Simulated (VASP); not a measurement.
Runs of VASP 6.6.1 on TbS. Symmetry: Fm-3m, No. 225, cubic system. Conventional cell: a = 5.516 Å, b = 5.516 Å, c = 5.516 Å, α = 90.00°, β = 90.00°, γ = 90.00°. Around Tb (site symmetry m-3m) lie 6 S at 2.76 Å. S (site symmetry m-3m) is surrounded by 6 Tb at 2.76 Å. The cell comes from a database or a generator and needn't be the stable form of this composition.

```csv
spin,U,fixed moment (μB),gap on the mesh (eV),pressure (GPa),moment (μB)
"collinear, random start",Tb f U = 3 eV,-,none,-3.8,5.70
"collinear, ferromagnetic start",Tb f U = 6 eV,4,-,0.0,4.00
"collinear, zero start",Tb f U = 6 eV,-,none,4.7,3.24
"collinear, ferromagnetic start",Tb f U = 6 eV,-,none,-3.8,(a)
```

Alike in all rows: task single point; level LDA+U; potentials or basis VASP PAW PBE potentials, release 64 (Tb, S); cell as given; k mesh 6 × 6 × 6; cutoff (eV) 520; smearing gaussian 0.05 eV.

Question: Fill in the values left out.

Answer: (a) 6.03.

Caveats: the magnetic or orbital state may not be the lowest; the PAW data sets were made with another functional, which shifts forces and pressure a little; spin-orbit coupling is left out, which moves the levels of the heavy elements; the moment is held away from its start (some runs); the total moment is fixed, so each spin has its own Fermi level (some runs).

A k mesh can miss the band edges, and the runs leave out spin-orbit coupling on Tb.

A gap of «none» marks a metal or a gap under the smearing width.

Time and hardware: 4 timed runs behind this (LDA+U single point; inputs of 2 atoms) took 28 to 64 s of wall time each, on one MPI rank of Intel Xeon 6975P-C (Granite Rapids). Launch command: `mpirun -np 1 vasp_std > vasp.out`. The hosts were shared with other jobs, which can slow a run.
